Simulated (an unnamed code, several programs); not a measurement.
Sr3SnO in the antiperovskite structure, relaxed with PBE in the unnamed code (plane waves, PAW): it is cubic, Pm-3m (No. 221); a = 5.173 Å in the conventional setting, 27.68 Å³ an atom. Sn is surrounded by 12 Sr at 3.66 Å; O is surrounded by 6 Sr at 2.59 Å; Sr is surrounded by 2 O at 2.59 Å and 4 Sn at 3.66 Å. The cell was then scaled with its shape and fractional coordinates held. No spin polarisation and no zero-point or thermal motion; the cell was built from a prototype and may be hypothetical.

```
V (Å³/atom)  E (meV/atom)
     26.021         14.97
     27.682          0.00
     28.512          3.49
     29.343         12.81
```

**Question.** Pass a cubic E = c₀ + c₁u + c₂u² + c₃u³, with u = V − 27.890 Å³, through these points.

**Answer.** c₀ = 0.27, c₁ = +2.303, c₂ = 4.831, c₃ = -0.3267 (meV and Å³).

**Question.** Where is the minimum, and what bulk modulus follows?

**Answer.** dE/du = 0 at u = -0.233, so V₀ = 27.66 Å³. B = V₀ d²E/dV² = 27.66 × (2c₂ + 6c₃u) = 27.66 × 10.118 = 280 meV/Å³, and 1 meV/Å³ is 0.16022 GPa: 45 GPa. A third-order Birch-Murnaghan fit to all five points gives 27.66 Å³ and 44 GPa.

**Question.** Predict the energy and the pressure at the withheld volume, 26.851 Å³.

**Answer.** With u = -1.039: E ≈ 3.46 meV and P = −dE/dV ≈ +1.41 GPa. The run gives 3.44 meV and, from its stress, +1.40 GPa.

Cost: 5 of the runs behind this (PBE single point; inputs of 5 atoms) needed 1.5 to 1.7 s of wall time each (median 1.6 s), on 2 threads of Arm Neoverse V1. Launch command: `dft run input.yaml --threads 2 --pin off --max-ram 3686MiB --backend cpu --events-out ev --progress --plain --runs-dir out`. The hosts were shared, so the times are rough. The unnamed code was a development build.
